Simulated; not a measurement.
Calculated Ga-71 NMR of the central transition for Ga2Se3 under strain

Cell: an entry of the Crystallography Open Database (COD), relaxed with PBE at fixed cell and then changed (z compressed by 1 %, ions relaxed).

```
Ga Se
1.0
     3.33000   -5.82500    0.00000
     3.33000    5.82500    0.00000
    -2.07131    0.00000    6.26641
Ga Se
4 6
Cartesian
  1.0704 2.9459 6.2381
  2.1061 -2.9459 3.1049
  3.3368 -0.9962 -0.0053
  2.3012 0.9962 3.1279
  2.1826 -3.0782 0.6540
  1.1469 3.0782 3.7872
  1.9479 0.9153 0.6934
  0.9123 -0.9153 3.8266
  5.5095 -0.9282 0.8945
  4.4738 0.9282 4.0277
```

Atoms are numbered from 1 in the order listed; like atoms form one site, named after its first atom.

Method: Kohn–Sham DFT, PBE, plane waves and PAW, scalar-relativistic, 420 eV cutoff, Γ-centred 8×8×7 k-points, Fermi–Dirac smearing 0.02 eV.

Ga-71 has I = 3/2 and Q = 107.0 mb (Pyykkö 2018); at 21.1 T its Larmor frequency is ν₀ = 274.7 MHz. Only the quadrupole interaction is simulated: positions count from each site's isotropic chemical shift, and shift anisotropy, dipolar and J coupling are left out.

**Question.** What does the Ga-71 spectrum (static powder) show for each site?

**Answer.** 

```json
{"site": "Ga1", "first shell": "4 Se at 2.36–2.48 Å", "C_Q (MHz)": "-11.5", "η": "0.40", "P_Q (MHz)": "11.8", "δ_QIS (ppm)": "-46.0", "breadth (kHz)": "85.1"}
{"site": "Ga3", "first shell": "4 Se at 2.35–2.47 Å", "C_Q (MHz)": "-13.2", "η": "0.17", "P_Q (MHz)": "13.3", "δ_QIS (ppm)": "-58.3", "breadth (kHz)": "95.2"}
```

δ_QIS = −(ν_Q²/30ν₀²)[I(I+1) − 3/4](1 + η²/3) × 10⁶ ppm with ν_Q = 3|C_Q|/[2I(2I−1)]; it falls as 1/B₀² in ppm, and the breadth as 1/B₀ in kHz.

At Ga1 and Ga3 V_zz points along its shortest bond, to Se (within 5°) in each case.

The relaxation (3 steps) took 1.7 min of wall time (6.3 min of CPU time) and 2.5 GiB at its peak, on 4 threads of AMD EPYC 9R14 (Zen 4) (x86_64; 16 cores open to the job, memory cap 8.0 GiB, no GPU), a shared host with a load of 0.2 a core.
